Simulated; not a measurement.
Two free-standing sheets computed with a PAW code: CdF₂ (2H monolayer, relaxed with r2SCAN, a = 3.284 Å); ZrO₂ (2H monolayer, relaxed with r2SCAN, a = 3.131 Å). Levels count from the vacuum; they are Kohn-Sham or hybrid levels of free sheets, without interface dipoles, strain from stacking or quasiparticle shifts. Computed values alone, no measurements; non-magnetic cells, some hypothetical.

```csv
level,CdF2 valence top (eV),CdF2 conduction bottom (eV),ZrO2 valence top (eV),ZrO2 conduction bottom (eV)
PBE,-9.67,-6.58,-8.06,-6.34
r2SCAN,-10.17,-6.52,-8.48,-6.35
HSE06,-11.25,-6.20,-9.30,-6.14
HSE06+SOC,-11.24,-6.20,-9.29,-6.16
PBE0,-11.67,-5.85,-9.70,-5.79
```

**Work out the band offsets of the pair with HSE06+SOC.** Valence offset: -9.29 − (-11.24) = 1.95 eV, with ZrO₂ on top. Conduction offset: |-6.20 − (-6.16)| = 0.04 eV, with CdF₂ lower.

**Which type of alignment is that, and where do carriers collect?** Type II: holes collect in ZrO₂ and electrons in CdF₂, across an interlayer gap of -6.20 − (-9.29) = 3.09 eV. One offset is under 0.1 eV, so the type isn't safe. All levels in the table give this type.

**What is the lattice mismatch?** (3.131 − 3.284)/3.284 = -4.7 %, so a stack forms a moiré pattern or strains both layers.

**Do the edges of ZrO₂ straddle the water redox levels at pH 0, −4.44 and −5.67 eV?** The conduction bottom, -6.16 eV, lies 1.72 eV below H⁺/H₂, and the valence top, -9.29 eV, 3.62 eV below O₂/H₂O: no.

Only the levels marked +SOC include spin-orbit coupling.

Where an edge lies off the special points, it is a point of the mesh or the k point where a search put PBE's edge or least direct gap, reused for the other functionals, whose own edges may lie a little apart; PBE's own value is read along its path and can be a few hundredths of an eV high.

The meshes of the hybrids are coarse, so their gaps aren't converged to the digits shown.

Run times: 14 timed runs behind this (inputs of 3 atoms) needed 4.8 to 49 s of wall time each (median 18 s), on 2 threads of AMD EPYC 7R13 (Zen 3), plus one NVIDIA H100 GPU for 10 of the runs. For example: PBE band structure (2 runs), 4.8 to 6.8 s each on 2 threads; r2SCAN relaxation (2 runs), 10 to 12 s each on one NVIDIA H100 GPU, with 2 threads; PBE relaxation (2 runs), 7.7 to 32 s each on one NVIDIA H100 GPU, with 2 threads; PBE0 single point (2 runs), 23 to 39 s each on one NVIDIA H100 GPU, with 2 threads. This isn't a like-for-like benchmark. The hosts were shared, so the times are rough. The program was a development build.
